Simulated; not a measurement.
Free-standing sheet of EuBrCl, relaxed with PBE+U+D3(BJ):

```xyz
3
Lattice="4.4172 0.0000 0.0000 -2.2086 3.8254 0.0000 0.0000 0.0000 32.0000" Properties=species:S:1:pos:R:3 pbc="T T F"
Eu    0.0000    0.0000   16.0864
Cl    0.0000    2.5503   17.4761
Br    2.2086    1.2751   14.4375
```

All runs: unnamed code, plane waves and PAW. First level: PBE+U+D3(BJ), scalar-relativistic. Settings: cutoff 420 eV, Γ-centred mesh 6×6×1 on the computed 3-atom cell, Gaussian smearing of 0.02 eV; U_eff Eu 6.00 eV on the f shells (Löwdin-orthogonalised atomic orbitals); collinear spin with starting moments 7.6 0.0 0.0 μB. No periodic images along c.

* Band gap on the sampled k points: 3.73 eV
* Least direct gap: 3.86 eV
* Ionisation potential from the Kohn-Sham band edge: 6.18 eV (top face), 6.53 eV (bottom face)
* Electron affinity from the Kohn-Sham band edge: 2.45 eV (top face), 2.80 eV (bottom face)
* Moment: 7.00 μB per cell

(1) What does PBE+U+D3(BJ) with spin-orbit coupling give at the same atoms (6×6×1 mesh, 420 eV, moments along c)?

The easy axis wasn't searched, and levels with spin-orbit coupling depend on the moments' direction.

The sheet is a generated trial structure of the 1T type, which may not exist.

## Answers

(1) Band gap on the sampled k points 3.55 eV; least direct gap 3.63 eV; ionisation potential from the Kohn-Sham band edge 6.00 eV (top face), 6.34 eV (bottom face); electron affinity from the Kohn-Sham band edge 2.46 eV (top face), 2.80 eV (bottom face).

Spin-orbit coupling narrows the gap by 0.18 eV: against the vacuum the valence top moves by +0.18 eV and the conduction bottom by 0.00 eV.

Wall times with 3 atoms in the input: PBE+U+D3(BJ) single point, 39 s; PBE+U+D3(BJ) single point with spin-orbit coupling, 2.4 min. They ran on 4 threads of Arm Neoverse V2. Launch command: `dft run input.yaml --threads 4 --pin off --max-ram 10240MiB --backend cpu --events-out ev --progress --plain --runs-dir out`. The times give a sense of scale, and aren't a controlled comparison. The hosts were shared, so the times are rough. The program was a development build.
